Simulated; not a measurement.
# Ca2MgWO6 at a changed volume — coordination and 17O quadrupole coupling

Cell: an entry of the Crystallography Open Database (COD), relaxed with PBE at fixed cell and then changed (volume scaled by 0.99).

Space group P2_1/c (No. 14); a = 5.4018, b = 5.5293, c = 9.3896 Å, β = 125.03°.

| site | Wyckoff | site symmetry | x | y | z |
| --- | --- | --- | --- | --- | --- |
| Ca | 4e | 1 | 0.7640 | 0.9496 | 0.7523 |
| Mg | 2c | -1 | 0.0000 | 0.5000 | 0.0000 |
| W | 2b | -1 | 0.5000 | 0.0000 | 0.0000 |
| O9 | 4e | 1 | 0.1682 | 0.1958 | 0.9550 |
| O13 | 4e | 1 | 0.2575 | 0.7149 | 0.9494 |
| O17 | 4e | 1 | 0.6493 | 0.9717 | 0.2407 |

One atom of each set is listed.

Computed with an electronic-structure code: DFT, PBE, plane waves and PAW, scalar-relativistic, 420 eV cutoff, Γ-centred 5×4×3 k-points, Fermi–Dirac smearing 0.02 eV.

Q(17O) = -25.58 mb.

(1) Rank these O sites by |C_Q|, smallest first.
A. O13: 1 W at 1.93 Å, 1 Mg at 2.08 Å, 1 Ca at 2.35 Å; also 2 Ca at 2.56–2.73 Å
B. O9: 1 W at 1.92 Å, 1 Mg at 2.07 Å, 1 Ca at 2.34 Å; also 2 Ca at 2.59–2.68 Å
C. O17: 1 W at 1.92 Å, 1 Mg at 2.06 Å, 2 Ca at 2.31–2.40 Å; also 2 Ca at 3.16–3.25 Å

Answers

(1) C (0.607 MHz, η = 0.80), B (0.777 MHz, η = 0.33), A (0.881 MHz, η = 0.38).

Without spin–orbit coupling the gradients at and beside W can be off by some per cent, at some sites by more. At this changed cell the PBE pressure is 5 GPa.

The run behind this (20 atoms in its input) took 70 s of wall time on one thread of AMD EPYC 7R43 (Zen 3), with a peak memory of 0.86 GiB. Launch command: `dft run input.yaml --threads 1 --pin off --max-ram 3072MiB --backend cpu --events-out ev --progress --plain --runs-dir out`. The host was shared, so the time is rough. The program was a development build.
